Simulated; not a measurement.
This AlCl₂ structure is the end of a relaxation. The cell was found from a structure generator's guess, not taken from experiment.

Level of theory: DFT PBE+D3(BJ), scalar-relativistic, plane waves, PAW. Cutoff 420 eV, Γ-centred mesh, Gaussian smearing, no spin polarisation.

```xyz
3
Lattice="2.1415 1.2364 5.3054 -2.1415 1.2364 5.3054 0.0000 -2.4728 5.3054" Properties=species:S:1:pos:R:3 pbc="T T T"
Al    0.0000    0.0000    2.1902
Cl    0.0000    0.0000    0.0490
Cl    0.0000    0.0000    8.0111
```

Energies over the elements count from the elements' standard structures at the same level (Cl₂ as a molecule), with no fitted energy shifts.

Problem. Find its symmetry and describe it.

Solution. R3m (No. 160). Conventional cell: a = 4.283 Å, c = 15.916 Å. Al has 1 Cl at 2.14 Å and 3 Cl at 2.53 Å; Cl on its first site is surrounded by 1 Al at 2.14 Å; Cl on its second site is surrounded by 3 Al at 2.53 Å.

Problem. What is its formation energy per atom?

Solution. −0.85 eV/atom. It lies below the elements, which doesn't yet make it stable against other compounds or structures.

Problem. Is it a metal?

Solution. Yes, bands cross the Fermi level on the 12×12×12 mesh.

Problem. From what recipe could a structure generator have reached it?

Solution. One such recipe: close-packed anion layers stacked AB, next cell at C, with sites between them filled layer by layer (R3m, No. 160). Other recipes can lead to the same cell.

The last run used a 12×12×12 mesh for its 3-atom cell and Gaussian smearing of 0.10 eV. An odd number of electrons in the primitive cell allows no gap without spin; a larger cell or a magnetic state could open one. Symmetry constrained the relaxation, so the result can be a saddle point.

Wall-clock times with 3 atoms in the input, where recorded: PBE+D3(BJ) single point, 1.4 s; PBE+D3(BJ) cell relaxation (2 runs), 13 to 61 s each. They ran on one thread of Intel Xeon 6975P-C (Granite Rapids). Launch command: `dft run input.yaml --threads 1 --pin off --max-ram 2560MiB --backend cpu --events-out ev --progress --plain --runs-dir out`. The times give a sense of scale, and aren't a controlled comparison. The hosts were shared, so the times are rough. The program was a development build.
